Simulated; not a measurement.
Structures of MgBr3: which is lowest?

Plane-wave DFT with scalar-relativistic PAW potentials, cutoff 420 eV, Γ-centred meshes chosen by cell and gap, Gaussian smearing with energies taken to zero width. Every cell was relaxed (cell and atoms) in a run of its own, within the symmetry of its start. Functional: PBE.

Relaxed structures (starts from databases or built by putting these elements on another compound's sites):
A. P4/mmm, 4 atoms in the computed cell, a = 5.036 Å, c = 4.115 Å; sites (symmetry × multiplicity) Mg 4/mmm × 1, Br 4/mmm × 1 + mmm. × 2; start: built
B. Pm-3m, 4 atoms in the computed cell, a = 5.284 Å; sites (symmetry × multiplicity) Mg m-3m × 1, Br 4/mm.m × 3; start: built

Task: Rank them by energy. Could pressure change the order?

Result:
| structure | group | E − E(lowest) (meV/atom) | V (Å³/atom) | gap on mesh (eV) |
| --- | --- | --- | --- | --- |
| B | Pm-3m | 0.0 | 36.88 | 0.00 |
| A | P4/mmm | 594 | 26.09 | 0.00 |

B is lowest, 594 meV/atom under A. A is denser by 10.79 Å³/atom, so pressure favours it: ΔE/ΔV, with ΔE in eV and 1 eV/Å³ = 160.2 GPa, gives about 9 GPa for equal enthalpy if both cells were rigid, a rough figure since the two compress differently. Other structures may lie lower than all of these, and vibrations aren't counted.

Spin polarisation was left out, and a magnetic state may lie lower.

Of two timed runs behind this (PBE cell relaxation; inputs of 4 atoms), the shorter took 16 s of wall time and the longer 86 s, on one thread of Arm Neoverse V2. Launch command: `dft run input.yaml --threads 1 --pin off --max-ram 2560MiB --backend cpu --events-out ev --progress --plain --runs-dir out`. The hosts were shared, and the program was a development build.
